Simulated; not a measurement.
The elements of this relaxed trial crystal are hidden behind letters.

```
lattice vectors (Å)
   2.7459    0.0000    0.0000
   0.0000    2.6383    4.1059
   0.0000   -2.6383    4.1059
fractional positions
X 0.5000 0.2874 0.2874
Z 0.0000 0.9480 0.9480
Q 0.5000 0.6385 0.4938
Q 0.0000 0.0643 0.5682
Q 0.5000 0.4938 0.6385
Q 0.0000 0.5682 0.0643
```

Computed with an electronic-structure code, DFT PBE, scalar-relativistic, plane waves, PAW. Settings of the last relaxation (6-atom cell): 420 eV, 14×8×8 k points, Gaussian smearing of 0.02 eV, no spin polarisation.

- Space group: Amm2 (No. 38)
- Conventional cell: a = 2.746 Å, b = 5.277 Å, c = 8.212 Å
- Volume per atom: 9.92 Å³
- Density: 1.06 g/cm³
- Energy over the elements: −0.012 eV/atom
- Gap on the 14×8×8 mesh of the 6-atom cell: 0.53 eV

Energies are uncorrected and count from the elements' standard states at the same level.

**Question.** X is an s-block element of period 2, Z is a p-block element of period 3 and Q is an s-block element of period 1. Which elements are they?

**Answer.** X = Li, Z = Al, Q = H, so the formula is LiAlH4. Density times volume gives a mean mass of 1.06 × 9.92/1.6605 = 6.3 u per atom, and this set has 6.3 u. Among the elements that the hints allow, noble gases aside, only these give it. Li is surrounded by 4 H at 1.93 Å and 2 H at 2.32 Å; Al has 2 H at 1.70 Å; H on its first site has 1 H at 0.76 Å; 1 more site not described.

Kohn–Sham gaps at this level usually fall short of measured ones. This cell was reached by moving the atoms of another relaxed cell at random and relaxing again, last within the group found; it had no such test of its own.

Wall times with 6 atoms in the input, where recorded: PBE single point, 1.2 s; PBE cell relaxation, 23 s. They ran on one thread of Intel Xeon 6975P-C (Granite Rapids). Launch command: `dft run input.yaml --threads 1 --pin off --max-ram 2048MiB --backend cpu --events-out ev --progress --plain --runs-dir out`. Each time covers all that its run computed. The hosts were shared with other jobs. The program was a development build.
